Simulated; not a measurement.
All numbers below come from DFT PBE, scalar-relativistic, plane waves, PAW. Cutoff 420 eV, Γ-centred meshes of about 0.25 Å⁻¹ or finer for metals and 0.3 Å⁻¹ for insulators (2π included), Gaussian smearing. No spin polarisation.

Relaxed structures of GaAs2, with energies over the first row. Coordination counts As atoms around Ga (those within 1.25 times the shortest such distance or 1.15 times the sum of covalent radii, 1.27 where that leaves under three; a plus sign parts nearer from farther groups).

```csv
#,form,sites,V (Å³/atom),coordination,ΔE (meV/atom)
1,P-3m1,"Ga 2d; As 2d, 2d",25.5,Ga 3+1,0
2,R-3m,"Ga 6c; As 6c, 6c",25.3,Ga 4,34
3,"pyrite type, Pa-3",Ga 4a; As 8c,21.1,Ga 6,44
4,"cadmium iodide type, P-3m1",Ga 1a; As 2d,20.2,Ga 6,92
5,P-6m2,Ga 1b; As 2h,22.9,Ga 6,185
```

A further structure, relaxed alike:

```xyz
6
Lattice="-3.9058 3.9058 2.4082 3.9058 -3.9058 2.4082 3.9058 3.9058 -2.4082" Properties=species:S:1:pos:R:3 pbc="T T T"
Ga    0.0000    0.0000    0.0000
Ga    0.0000    3.9058    1.2041
As    3.5001    1.9529    0.6020
As    1.9529    3.5001   -0.6020
As    0.4057    1.9529    3.0102
As    1.9529    0.4057    1.8061
```

Problem. Where does it fall in the ranking, and at what energy?

Solution. It falls between rows 1 and 2, 17 meV/atom above row 1, with space group I4_122 (No. 98) and 24.5 Å³/atom. Counting As atoms around Ga, this cell has Ga 4 and row 1 has Ga 3+1. This cell holds As–As chains (shortest 2.50 Å); row 1 holds As–As nets (shortest 2.62 Å). Around Ga lie 4 As at 2.69 Å; around As lie 2 As at 2.50 Å and 2 Ga at 2.69 Å.

The k mesh leaves some 4 meV/atom of noise in the energy of each metallic cell. No dispersion correction is applied, so the spacing and binding between layers, chains or molecules are poorly described (P-3m1 at 25.5 Å³/atom, R-3m), and this can change margins and order among such cells. In P-3m1 at 20.2 Å³/atom, P-6m2 an odd number of electrons in the primitive cell allows no gap without spin; a larger cell or a magnetic state could open one. With atoms moved at random, row 1 came back. Row 2, row 3, row 4, row 5 and the further cell had no clear such test and can be saddle points.

Wall time of the runs, where recorded: PBE cell relaxation (6 runs, 3 to 12 atoms), 57 s to 8.7 min each on one thread; PBE phonon run, 9 min on 3 threads. They ran on Intel Xeon Platinum 8488C (Sapphire Rapids). Launch command of the longest: `dft run input.yaml --threads 3 --pin off --max-ram 7680MiB --backend cpu --events-out ev --progress --plain --runs-dir out`. The times give a sense of scale, and aren't a controlled comparison. The hosts were shared, and the program was a development build.
